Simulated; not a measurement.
The calculation used an electronic-structure code, DFT PBE, scalar-relativistic, plane waves, PAW. All cells share a 420 eV cutoff and Γ-centred k meshes spaced at most about 0.3 Å⁻¹ (about 0.25 or finer for metals, 2π included). No spin polarisation.

These are static total energies at zero pressure.

Question: Order these relaxed structures of As₂Se by energy, lowest first, with the energy over the lowest of them.
A.

```
CELL_PARAMETERS angstrom
3.92043 0.00000 0.00000
0.00000 3.92043 0.00000
0.00000 0.00000 4.43235
ATOMIC_POSITIONS crystal
As 0.50000 0.00000 0.50000
As 0.00000 0.50000 0.50000
Se 0.00000 0.00000 0.00000
```

B.

```
CELL_PARAMETERS angstrom
5.67960 0.00000 0.00000
0.00000 5.67960 0.00000
0.00000 0.00000 5.00401
ATOMIC_POSITIONS crystal
As 0.35118 0.35118 0.00000
As 0.14882 0.85118 0.50000
As 0.64882 0.64882 0.00000
As 0.85118 0.14882 0.50000
Se 0.00000 0.00000 0.00000
Se 0.50000 0.50000 0.50000
```

Answer: A (0 meV/atom), B (288 meV/atom). Forms: A P4/mmm; B P4_2/mnm. Counting Se atoms around As (those within 1.25 times the shortest such distance or 1.15 times the sum of covalent radii, 1.27 where that leaves under three; the shortest distance is added where it exceeds 1.18 times the sum of covalent radii): A has As 4 from 3.0 Å; B has As 3. B holds As–As pairs (shortest 2.39 Å); in A the shortest As–As distance is 2.77 Å, near bonding range too. Both come from invented guesses. The lowest form computed isn't among them: it has space group P-3m1 (No. 164), 24.1 Å³/atom and lies 0.39 eV/atom below the best shown. Even the lowest of the cells shown lies +0.34 eV/atom against the elements.

Cells relaxed within their symmetry can be saddle points. Some candidate types were left out of the draw beforehand, so a known form may be missing.
